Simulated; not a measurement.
Theory: DFT PBE, scalar-relativistic, plane waves, PAW. Settings: cutoff 420 eV, Γ-centred meshes spaced at most about 0.3 Å⁻¹, and about 0.25 Å⁻¹ or finer for metals (2π included), Gaussian smearing. No spin polarisation.

Temperature and zero-point effects are left out.

Compare these two cells of Si2Bi2Se, each relaxed at this level.

A.

```
CELL_PARAMETERS angstrom
3.81266 0.00000 0.00000
-1.90633 3.30186 0.00000
0.00000 0.00000 9.82218
ATOMIC_POSITIONS crystal
Si 0.33333 0.66667 0.55140
Si 0.66667 0.33333 0.44860
Bi 0.33333 0.66667 0.21494
Bi 0.66667 0.33333 0.78506
Se 0.00000 0.00000 0.00000
```

B.

```
CELL_PARAMETERS angstrom
8.03493 -1.92086 0.00000
8.03493 1.92086 0.00000
-1.11606 0.00000 4.17800
ATOMIC_POSITIONS crystal
Si 0.24938 0.24938 0.83408
Si 0.75062 0.75062 0.16592
Bi 0.61396 0.61396 0.44349
Bi 0.38604 0.38604 0.55651
Se 0.00000 0.00000 0.00000
```

Question: Which is lower in energy, and by how much?

Answer: They are level within the accuracy (2 meV/atom apart, with B the lower in these runs). A has space group P-3m1 (No. 164), 24.7 Å³/atom and no gap on its mesh; B has space group C2/m (No. 12), 25.8 Å³/atom and no gap. Counting Bi or Si atoms around Se (for each partner element, those within 1.25 times its shortest distance or 1.15 times the sum of covalent radii, where it is the nearest in units of that sum or under 1.3), A has Se 6 and B has Se 4. A holds Si–Si nets (shortest 2.42 Å); B holds Si–Si chains (shortest 2.39 Å). Even the lower one lies +0.15 eV/atom against the reference forms of the elements (uncorrected), so neither is stable at this level. Both come from invented guesses. The lowest form computed isn't among them: it has space group Cmc2_1 (No. 36), 31.2 Å³/atom and lies 59 meV/atom below the best shown.

The k mesh leaves some 4 meV/atom of noise in the energy of each metallic cell. Spin–orbit coupling, which can matter for Bi, is left out. Cells relaxed within their symmetry can be saddle points. Some candidate types were left out of the draw beforehand, so a known form may be missing.
